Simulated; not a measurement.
# How settings move the G0W0 gap of TlBr (rocksalt)

TlBr built on the rocksalt prototype, relaxed with r2SCAN; one-shot G0W0 without spin-orbit coupling. Values at 0 K without nuclear motion; spin polarisation is off, and the phase may be a hypothetical one.

```cif
data_structure
_symmetry_space_group_name_H-M 'Fm-3m'
_symmetry_Int_Tables_number 225
_cell_length_a 6.6814
_cell_length_b 6.6814
_cell_length_c 6.6814
_cell_angle_alpha 90.000
_cell_angle_beta 90.000
_cell_angle_gamma 90.000
_cell_volume 298.27
loop_
_atom_site_label
_atom_site_type_symbol
_atom_site_symmetry_multiplicity
_atom_site_Wyckoff_symbol
_atom_site_fract_x
_atom_site_fract_y
_atom_site_fract_z
_atom_site_occupancy
Tl1 Tl 4 a 0.00000 0.00000 0.00000 1
Br1 Br 4 b 0.50000 0.00000 0.00000 1
```

Gaps are read over the mesh points alone. G0W0 here is at a finite number of bands, screening cutoff and k mesh, not at the basis limit.
```json
{"start": "r2SCAN", "potentials": "PAW", "frequency model": "contour deformation", "mesh": "4×4×4", "empty bands": "169", "screening cutoff (eV)": "100", "Kohn-Sham gap (eV)": "2.50", "G0W0 gap (eV)": "3.47"}
{"start": "r2SCAN", "potentials": "PAW", "frequency model": "contour deformation", "mesh": "4×4×4", "empty bands": "408", "screening cutoff (eV)": "180", "Kohn-Sham gap (eV)": "2.50", "G0W0 gap (eV)": "3.67"}
{"start": "r2SCAN", "potentials": "PAW", "frequency model": "contour deformation", "mesh": "4×4×4", "empty bands": "793", "screening cutoff (eV)": "260", "Kohn-Sham gap (eV)": "2.50", "G0W0 gap (eV)": "3.74"}
{"start": "HSE06", "potentials": "PAW", "frequency model": "contour deformation", "mesh": "4×4×4", "empty bands": "408", "screening cutoff (eV)": "180", "Kohn-Sham gap (eV)": "2.86", "G0W0 gap (eV)": "3.85"}
{"start": "PBE", "potentials": "PAW", "frequency model": "contour deformation", "mesh": "4×4×4", "empty bands": "408", "screening cutoff (eV)": "180", "Kohn-Sham gap (eV)": "2.17", "G0W0 gap (eV)": "3.45"}
{"start": "PBE0", "potentials": "PAW", "frequency model": "contour deformation", "mesh": "4×4×4", "empty bands": "408", "screening cutoff (eV)": "180", "Kohn-Sham gap (eV)": "3.52", "G0W0 gap (eV)": "4.07"}
{"start": "r2SCAN", "potentials": "PAW", "frequency model": "Godby-Needs pole", "mesh": "4×4×4", "empty bands": "408", "screening cutoff (eV)": "180", "Kohn-Sham gap (eV)": "2.50", "G0W0 gap (eV)": "3.60"}
{"start": "r2SCAN", "potentials": "PAW", "frequency model": "contour deformation", "mesh": "6×6×6", "empty bands": "121", "screening cutoff (eV)": "80", "Kohn-Sham gap (eV)": "2.50", "G0W0 gap (eV)": "3.41"}
{"start": "r2SCAN", "potentials": "norm-conserving", "frequency model": "contour deformation", "mesh": "4×4×4", "empty bands": "408", "screening cutoff (eV)": "180", "Kohn-Sham gap (eV)": "2.51", "G0W0 gap (eV)": "3.58"}
```

Over the mesh points the r2SCAN gap of 2.50 eV becomes a quasiparticle gap of 3.74 eV (direct at L), a change of +1.24 eV. Renormalisation factors Z lie between 0.74 and 0.82.

Raising bands and cutoff together moves the gap by +0.20 eV (100 to 180 eV), then +0.07 eV (180 to 260 eV); the last step is still large, so the basis limit isn't reached. Starting from HSE06 (2.86 eV against r2SCAN's 2.50 eV) gives 3.85 eV, +0.18 eV from G0W0@r2SCAN at the same screening cutoff. Starting from PBE (2.17 eV against r2SCAN's 2.50 eV) gives 3.45 eV, -0.22 eV from G0W0@r2SCAN at the same screening cutoff. Starting from PBE0 (3.52 eV against r2SCAN's 2.50 eV) gives 4.07 eV, +0.40 eV from G0W0@r2SCAN at the same screening cutoff. The Godby-Needs plasmon pole differs from contour deformation by -0.07 eV. Norm-conserving potentials (wave cutoff 820 eV against 500 eV) shift the quasiparticle gap by -0.09 eV and the r2SCAN gap by +0.01 eV. r2SCAN runs take a wave cutoff of 500 eV.

The program warns that the k mesh is coarse for exact exchange in some of these runs, so their gaps aren't converged.

With a shallow d shell on the cation, G0W0 converges slowly in bands and cutoff, so these values are in doubt.

Run times: 9 timed runs behind this (inputs of 2 atoms) needed 43 to 91 s of wall time each (median 67 s), on one NVIDIA H100 GPU, with 2 threads of AMD EPYC 7R13 (Zen 3). The hosts were shared with other jobs. The program was a development build.
